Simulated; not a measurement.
Level of theory: DFT PBE, scalar-relativistic, plane waves, PAW. All cells share a 420 eV cutoff and Γ-centred k meshes spaced about 0.3 Å⁻¹ or finer (0.25 for metals, 2π included). No spin polarisation in the final relaxations.

These are static total energies at zero pressure. All come from trial cells, and lower structures may exist.

**Question.** Order these relaxed structures of TiGa₂S₄ by energy, lowest first, with the energy over the lowest of them.
A.

```
CELL_PARAMETERS angstrom
3.63845 0.00000 0.00000
-1.81923 3.15099 0.00000
0.00000 0.00000 13.41945
ATOMIC_POSITIONS crystal
Ti 0.00000 0.00000 0.00000
Ga 0.66667 0.33333 0.72815
Ga 0.33333 0.66667 0.27185
S 0.66667 0.33333 0.89799
S 0.33333 0.66667 0.65110
S 0.33333 0.66667 0.10201
S 0.66667 0.33333 0.34890
```

B.

```
CELL_PARAMETERS angstrom
3.53815 0.00000 0.00000
-1.76908 3.06413 0.00000
0.00000 0.00000 15.48333
ATOMIC_POSITIONS crystal
Ti 0.00000 0.00000 0.00028
Ga 0.33333 0.66667 0.42010
Ga 0.33333 0.66667 0.57947
S 0.00000 0.00000 0.34741
S 0.00000 0.00000 0.65217
S 0.66667 0.33333 0.91201
S 0.33333 0.66667 0.08855
```

C.

```
CELL_PARAMETERS angstrom
0.00000 5.18479 5.18479
5.18479 0.00000 5.18479
5.18479 5.18479 0.00000
ATOMIC_POSITIONS crystal
Ti 0.50000 0.50000 0.50000
Ti 0.75000 0.75000 0.75000
Ga 0.62500 0.12500 0.12500
Ga 0.12500 0.62500 0.12500
Ga 0.12500 0.12500 0.12500
Ga 0.12500 0.12500 0.62500
S 0.88940 0.37020 0.37020
S 0.37020 0.37020 0.88940
S 0.37020 0.88940 0.37020
S 0.37020 0.37020 0.37020
S 0.87980 0.36060 0.87980
S 0.87980 0.87980 0.36060
S 0.87980 0.87980 0.87980
S 0.36060 0.87980 0.87980
```

**Answer.** B (0 meV/atom), A (62 meV/atom), C (208 meV/atom). Forms: B P3m1; A P-3m1; C spinel type, Fd-3m. Counting S atoms around Ga and Ti (those within 1.25 times the shortest such distance or 1.15 times the sum of covalent radii, 1.27 where that leaves under three): B has Ti 6, Ga 3; A has Ti 6, Ga 4; C has Ti 4, Ga 6.

No dispersion correction is applied, so the spacing and binding between layers, chains or molecules are poorly described (P3m1, P-3m1), and this can change margins and order among such cells. With atoms moved at random, P3m1 and P-3m1 came back. Without a clear test, and held by symmetry: Fd-3m. Some structure types and database cells were kept out of the candidates from the start, so a known form may be missing.

Time and hardware: 6 of the runs behind this (PBE cell relaxation; inputs of 7 to 14 atoms) needed 67 s to 15 min of wall time each (median 3.5 min), on one thread of AMD EPYC (Zen 3). Launch command: `dft run input.yaml --threads 1 --pin off --max-ram 2560MiB --backend cpu --events-out ev --progress --plain --runs-dir out`. The hosts were shared, so the times are rough. The program was a development build.
